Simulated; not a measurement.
Relaxing iodine (I2 molecule)

The calculation used an electronic-structure code, DFT, LDA (PW92), plane waves (420 eV) with PAW, scalar-relativistic. (PAW data from PBE, frozen cores regenerated.)

k-point mesh 1×1×1, Fermi-Dirac smearing 0.01 eV, no spin polarisation. The box is fixed.

Starting structure:

```yaml
crystal:
  lattice:
    - [12.00000, 0.00000, 0.00000]
    - [0.00000, 12.30000, 0.00000]
    - [0.00000, 0.00000, 12.60000]
  atoms:
    - { symbol: I, position: [0.50000, 0.50000, 0.39365] }
    - { symbol: I, position: [0.50000, 0.50000, 0.60635] }
```

Problem. What is the relaxed bond length?

Solution. 2.644 Å (start 2.680 Å).

The run behind this (2 atoms in its input) took 7 s of wall time on 2 threads of Arm Neoverse V1. The host was shared with other jobs. The program was a development build.
